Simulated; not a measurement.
Relaxed sheet of GaPCl2 (a trial structure of the chair type):

```xyz
4
Lattice="3.9316 0.0000 0.0000 -1.9658 3.4048 0.0000 0.0000 0.0000 33.9867" Properties=species:S:1:pos:R:3 pbc="T T F"
Ga    0.0000    2.2699   16.3936
P     1.9658    1.1349   15.6409
Cl    0.0000    2.2699   18.5399
Cl    1.9658    1.1349   13.5755
```

These are results of DFT PBE+D3(BJ), scalar-relativistic, plane waves, PAW, not measurements. Plane waves to 420 eV, a k mesh through Γ of 9×9×1 on the computed 4-atom cell and Gaussian smearing (0.02 eV); no spin polarisation. The sheet is isolated along c (Coulomb cut-off).

Atoms relax at each strain; stress is positive in compression. Unstrained: gap 1.58 eV, thickness 4.964 Å.

Task: How does it respond to biaxial strain of -4, -2, +2, +4, +7 %?

Result:
```
strain (%)  ΔE (meV/cell)  σxx (N/m)  σyy (N/m) gap thickness (Å)
        -4           92.6       3.04       3.04  1.65 eV          5.012
        -2           21.9       1.38       1.38  1.70 eV          4.987
        +2           20.0      -1.14      -1.14  1.35 eV          4.944
        +4           75.4      -2.04      -2.04  1.12 eV          4.928
        +7          211.7      -3.04      -3.04  0.77 eV          4.907
```

An odd mesh misses points on the zone edge, so a gap read on it can be too wide.

Wall time of the runs with 4 atoms in the input, where recorded: PBE+D3(BJ) cell relaxation, 32 s; PBE+D3(BJ) relaxation (5 runs), 28 to 46 s each. They ran on one thread (processor not recorded). This isn't a like-for-like benchmark. The program was a development build.
